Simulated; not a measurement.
**What DFT gives for SbI₃**

```yaml
crystal:
  lattice:
    - [3.22017, -2.54480, -6.14269]
    - [-0.00024, 4.10434, -6.14269]
    - [5.25400, 6.64914, 0.00000]
  atoms:
    - { symbol: Sb, position: [0.19850, 0.60300, 0.59550] }
    - { symbol: Sb, position: [0.80150, 0.39700, 0.40450] }
    - { symbol: I, position: [0.43070, 0.82040, 0.24660] }
    - { symbol: I, position: [0.74890, 0.18410, 0.24660] }
    - { symbol: I, position: [0.06700, 0.50230, 0.24660] }
    - { symbol: I, position: [0.56930, 0.17960, 0.75340] }
    - { symbol: I, position: [0.25110, 0.81590, 0.75340] }
    - { symbol: I, position: [0.93300, 0.49770, 0.75340] }
```

Single point with r2SCAN, no spin polarisation. Cutoff 500 eV, PAW datasets, 5×5×5 Γ-centred k mesh, fermi-dirac filling (width 0.0768 eV).

**Electronic structure.** The gap is 2.55 eV, indirect (the least direct gap found is 2.66 eV). A semilocal functional usually gives too small a gap.
**Band edges.** Within 0.7 eV of the edges, the states project mainly on I p (73 %) and Sb s (15 %) below the gap and on Sb p (49 %) and I p (36 %) above it.
**Contacts.** Sb–I at 2.62 Å: least valence density 0.55 e/Å³ and ELF 0.60 there. Both are smooth PAW fields, read partly inside the augmentation spheres.
**Stress.** The pressure is 5.2 GPa (compression positive), so with the atoms held at these fractions the cell would first expand; the forces are large, so a full relaxation may end otherwise. The principal stresses 3.8, 5.9, 5.9 GPa differ, so its shape would change too.
**Charges.** Bader charges in e: Sb +1.03, I -0.34. In the mean Sb gives up most and I takes most.
**Forces.** The largest is on Sb1 (and as large on other atoms): 2.47 eV/Å, components (-2.14, -1.03, -0.69). It makes 116° with the line to a nearest neighbour, I7 at 2.62 Å.
**Formation energy.** -0.25 eV an atom against the elements' usual phases (free molecules for gases, crystals otherwise, with no correction for O₂ or N₂), so it is bound against them; other compounds may still compete. Relaxing would lower it.

Origin: a known structure type with other elements, at an estimated volume, so it need not be a known compound. Caveats: no spin-orbit coupling, which can shift this gap by tenths of an eV; atoms or cell far from equilibrium.

Run time: the run behind this (8 atoms in its input) needed 6.2 min (wall time) on one thread (processor not recorded). The program was a development build.
